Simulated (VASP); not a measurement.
# Results of a VASP single-point calculation on AlAs (strained zincblende)

POSCAR

```
Al As
 1.0000000000000000
     0.0000000000000000    2.8389246376999999    2.7253676522000001
     2.8389246376999999    0.0000000000000000    2.7253676522000001
     2.8389246376999999    2.8389246376999999    0.0000000000000000
 Al  As
   1   1
Cartesian
  0.0000000000000000  0.0000000000000000  0.0000000000000000
  1.4194623188500000  1.4194623188500000  1.3626838261000001
```

| Quantity | Value |
| --- | --- |
| gap between bands v and c | 1.47 eV |
| least direct gap | 2.84 eV |

Band v is the last that the valence electrons fill when counted band by band, and c is the next. Levels in eV from the top of v:

```csv
point,v−1,v,c,c+1
Γ,-0.20,0.00,2.84,4.60
X,-2.64,-2.64,1.47,2.29
K,-3.76,-1.95,2.59,5.56
L,-1.18,-0.84,2.61,4.82
W,-3.51,-3.11,4.45,5.92
```

Task: Which of these levels of theory gave these results?
A. r²SCAN
B. HSE06
C. PBE with spin–orbit coupling
D. PBEsol
E. PBE0
F. PBE
G. LDA

Result: A.

The INCAR was:

```
NELM = 120
SIGMA = 0.01
NSW = 0
PREC = Accurate
LASPH = .TRUE.
METAGGA = R2SCAN
ENCUT = 520
NBANDS = 11
ALGO = Normal
LWAVE = .FALSE.
EDIFF = 1E-7
ISIF = 2
ISMEAR = 0
IBRION = -1
LCHARG = .FALSE.
LREAL = .FALSE.
```

The r2SCAN single point behind this (2 atoms in its input) took 90 s of wall time on one MPI rank of Intel Xeon Platinum 8488C. The command was `mpirun -np 1 vasp_std`. The host was shared with other jobs, which can slow a run.
